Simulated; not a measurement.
Method: DFT PBE, scalar-relativistic, plane waves, PAW. Several structures of Hf₃SnS₄ were relaxed, and the powder pattern of one of them was computed from 10° to 70° in 2θ (λ = 1.5406 Å; lines under 1 % are left out).

Cu Kα1 powder pattern (kinematic, no thermal factors).
2θ (°) (relative intensity): 14.44 (6), 25.48 (25), 29.12 (73), 29.41 (1), 38.84 (1), 39.07 (100), 47.03 (2), 51.62 (25), 51.80 (1), 52.34 (8), 58.42 (17), 60.36 (10), 61.01 (19), 66.44 (1), 66.59 (20)

Problem. Which structure gives it?
A.

```cif
data_structure
_symmetry_space_group_name_H-M 'P-3m1'
_symmetry_Int_Tables_number 164
_cell_length_a 3.6229
_cell_length_b 3.6229
_cell_length_c 17.8274
_cell_angle_alpha 90.000
_cell_angle_beta 90.000
_cell_angle_gamma 120.000
_cell_volume 202.65
loop_
_atom_site_label
_atom_site_type_symbol
_atom_site_symmetry_multiplicity
_atom_site_Wyckoff_symbol
_atom_site_fract_x
_atom_site_fract_y
_atom_site_fract_z
_atom_site_occupancy
Hf1 Hf 1 a 0.00000 0.00000 0.00000 1
Hf2 Hf 2 d 0.66667 0.33333 0.62318 1
Sn1 Sn 1 b 0.00000 0.00000 0.50000 1
S1 S 2 d 0.66667 0.33333 0.91800 1
S2 S 2 d 0.33333 0.66667 0.70059 1
```

B.

```cif
data_structure
_symmetry_space_group_name_H-M 'P-6m2'
_symmetry_Int_Tables_number 187
_cell_length_a 7.0769
_cell_length_b 7.0769
_cell_length_c 3.4933
_cell_angle_alpha 90.000
_cell_angle_beta 90.000
_cell_angle_gamma 120.000
_cell_volume 151.51
loop_
_atom_site_label
_atom_site_type_symbol
_atom_site_symmetry_multiplicity
_atom_site_Wyckoff_symbol
_atom_site_fract_x
_atom_site_fract_y
_atom_site_fract_z
_atom_site_occupancy
Hf1 Hf 3 j 0.49458 0.50542 0.00000 1
Sn1 Sn 1 a 0.00000 0.00000 0.00000 1
S1 S 3 k 0.63414 0.81707 0.50000 1
S2 S 1 f 0.66667 0.33333 0.50000 1
```

C.

```cif
data_structure
_symmetry_space_group_name_H-M 'P3m1'
_symmetry_Int_Tables_number 156
_cell_length_a 3.6222
_cell_length_b 3.6222
_cell_length_c 17.7490
_cell_angle_alpha 90.000
_cell_angle_beta 90.000
_cell_angle_gamma 120.000
_cell_volume 201.68
loop_
_atom_site_label
_atom_site_type_symbol
_atom_site_symmetry_multiplicity
_atom_site_Wyckoff_symbol
_atom_site_fract_x
_atom_site_fract_y
_atom_site_fract_z
_atom_site_occupancy
Hf1 Hf 1 c 0.66667 0.33333 0.00155 1
Hf2 Hf 1 b 0.33333 0.66667 0.37532 1
Hf3 Hf 1 b 0.33333 0.66667 0.62284 1
Sn1 Sn 1 a 0.00000 0.00000 0.49909 1
S1 S 1 a 0.00000 0.00000 0.91917 1
S2 S 1 b 0.33333 0.66667 0.08387 1
S3 S 1 c 0.66667 0.33333 0.29760 1
S4 S 1 c 0.66667 0.33333 0.70055 1
```

Solution. B. Its strongest line, at 2θ = 39.07°, has d = λ/(2 sin θ) = 2.304 Å and is the (2 0 1) reflection of the conventional P-6m2 cell with a = 7.077 Å, c = 3.493 Å. The others have their strongest lines at 34.9° (A); 35.0° (C).

The cells needn't be stable.
